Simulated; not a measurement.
**EuO (Pm-3m): energies of magnetic orders**

An exercise on one series of results from a longer session: the logs are not shown, and one member is left open.

Program: an electronic-structure code. Level of theory: DFT PBE+U (U_eff = 6 eV on Eu 4f), scalar-relativistic, plane waves, PAW. These are calculated values, not measurements.

### The starting structure

It takes space group Pm-3m (No. 221, cubic). The conventional cell has a = 3.147 Å, b = 3.147 Å, c = 3.147 Å, α = 90.00°, β = 90.00°, γ = 90.00°. Eu (site symmetry m-3m) has 8 O at 2.73 Å as nearest neighbours. O (site symmetry m-3m) is surrounded by 8 Eu at 2.73 Å.

Structure file:

```xyz
2
Lattice="3.1466 0.0000 0.0000 0.0000 3.1466 0.0000 0.0000 0.0000 3.1466" Properties=species:S:1:pos:R:3 pbc="T T T"
Eu    0.0000    0.0000    0.0000
O     1.5733    1.5733    1.5733
```

This cell comes from an earlier session at PBE+U (U_eff = 6 eV on Eu 4f): 15.578 Å³/atom at 0.00 GPa, on a 10×10×10 mesh.

The first run:

Input file input.yaml:

```yaml
crystal:
  lattice:
    - [0.0, 3.1466160527, 3.1466160527]
    - [3.1466160527, 0.0, 3.1466160527]
    - [3.1466160527, 3.1466160527, 0.0]
  atoms:
    - { symbol: Eu, position: [0.0, 0.0, 0.0], spin: 7.0 }
    - { symbol: O, position: [0.25, 0.25, 0.25] }
    - { symbol: Eu, position: [0.5, 0.5, 0.5], spin: 7.0 }
    - { symbol: O, position: [0.75, 0.75, 0.75] }
basis:
  ecutwfc: 420
  ecutrho_ratio: 4
kpoints:
  mp_grid: { grid: [4, 4, 4] }
hamiltonian:
  xc: pbe
  hubbard: { sites: [{ species: Eu, l: f, u_eff: 6.0 }] }
scf:
  occupations: { method: gaussian, width: 0.05 }
output:
  forces: true
  stress: true
  eigenvalues: true
  populations: true
  hubbard: { sites: [{ species: Eu, l: f }] }
magnetization:
  spin_polarized: true
```

Launch:

```sh
> dft run input.yaml --threads 2 --pin off --max-ram 5120MiB --backend cpu --events-out ev --progress --plain --runs-dir out
```

Steps of the session up to this table: Coarse mesh, to find the state of the open shells; Ferromagnetic, larger cell; Antiferromagnetic, propagation vector (1/2, 1/2, 1/2); Antiferromagnetic, propagation vector (0, 1/2, 1/2); Antiferromagnetic, propagation vector (0, 0, 1/2).

One of the session's tables, all rows but one given; the rest of the session is left out.

It belongs to the step «The orders side by side». 

| order | above the lowest (meV/atom) | pressure (GPa) | gap on the mesh (eV) |
| --- | --- | --- | --- |
| ferromagnetic | 0.0 | 0.0 | 0.62 |
| antiferromagnetic, propagation vector (1/2, 1/2, 1/2) | 12.7 | 0.2 | 1.44 |
| antiferromagnetic, propagation vector (0, 1/2, 1/2) | ? | ? | ? |
| antiferromagnetic, propagation vector (0, 0, 1/2) | 4.9 | 0.1 | 1.26 |

Estimate the missing values for antiferromagnetic, propagation vector (0, 1/2, 1/2).

The run gave: above the lowest (meV/atom): 9.1; pressure (GPa): 0.2; gap on the mesh (eV): 0.98. In the column «above the lowest (meV/atom)» it lies between antiferromagnetic, propagation vector (0, 0, 1/2) (4.9) and antiferromagnetic, propagation vector (1/2, 1/2, 1/2) (12.7).

To keep in mind: Only these orders were tried, at zero temperature; the one found in experiment may not be among them. Warnings in the runs' records: stability check not made.

Run times: 13 of the runs behind this (inputs of 2 to 4 atoms) needed 1.9 to 7 s of wall time each (median 4.9 s), on 2 threads of Intel Xeon 6975P-C (Granite Rapids). The hosts were shared, and the program was a development build.
